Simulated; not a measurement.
**Which arrangement of a defect in rocksalt LiCl is lowest?**

Calculated with an electronic-structure code (density functional theory, PAW, plane waves); no spin–orbit coupling unless a column names it. Supercell Cl32Li30Al2, charge 0, a = 10.133 Å, b = 10.133 Å, c = 10.133 Å, α = 90.00°, β = 90.00°, γ = 90.00°, the single k point (¼, ¼, ¼) without its symmetry partners. All starts hold the same atoms, so total energies compare directly. Each was relaxed with PBEsol in a fixed cell; other functionals are single points on PBEsol atoms.

Starts (places in fractions of the cell):
- start 1: Al started on a Li site and Al started on a Li site, 6.20 Å apart on the ideal sites at (0.500, 0.500, 0.500; 0.250, 0.250, 0.000)
- start 2: Al started on a Li site and Al started on a Li site, 8.78 Å apart on the ideal sites at (0.500, 0.500, 0.500; 0.000, 0.000, 0.000)
- start 3: Al started on a Li site and Al started on a Li site, 5.07 Å apart on the ideal sites at (0.500, 0.500, 0.500; 0.000, 0.500, 0.500)
- start 4: Al started on a Li site and Al started on a Li site, 3.58 Å apart on the ideal sites at (0.500, 0.500, 0.500; 0.250, 0.250, 0.500)

**Question.** Which start is likely to end lowest, and by about how much?

**Answer.** PBEsol: start 4, by 0.37 eV over the next; HSE06: start 4, by 0.36 eV over the next.

```
  start  PBEsol energy above the lowest (eV)  HSE06 energy above the lowest (eV)  moment (μB; PBEsol, HSE06)        nearest atoms at the end (Å)
start 1                                 0.37                                0.36                 0 (no spin)  Cl 2.74, Cl 2.74, Cl 2.74, Cl 2.74
start 2                                 0.46                                0.48                 0 (no spin)  Cl 2.73, Cl 2.73, Cl 2.73, Cl 2.73
start 3                                 0.56                                0.59                 0 (no spin)  Cl 2.34, Cl 2.73, Cl 2.75, Cl 2.75
start 4                                 0.00                                0.00                 0 (no spin)  Cl 2.71, Cl 2.71, Cl 2.78, Cl 2.78
```

The functionals agree on the lowest. By HSE06 the Boltzmann weight of the second against the lowest is about 0.02 at 1000 K, before site counts and vibrations. In start 3 the two lie half a cell apart, so each meets a partner on both sides. By HSE06, against the pair started farthest apart (start 2), the nearest (start 4) lies 0.48 eV lower; the far pair isn't yet free of its partner and images. Two or more spare electrons ran without spin, so states with unpaired spins weren't tried; where they sit decides much of these differences.

Nearest atoms count from the first placed atom, else from the first vacant site. Each end is a point of small forces, not tested as a minimum, and a lower structure may exist that no start reached.

Wall times with 64 atoms in the input: PBEsol relaxation (4 runs), 24 to 61 s each; HSE06 single point (4 runs), 76 s to 6.6 min each. They ran on 8 threads of various Arm Neoverse and Intel Xeon processors. Launch command: `dft run in.yaml --threads 8 --pin off --max-ram 13300MiB --runs-dir r --events-out ev --progress --plain`. Each time covers all that its run computed. The hosts were shared, and the program was a development build.
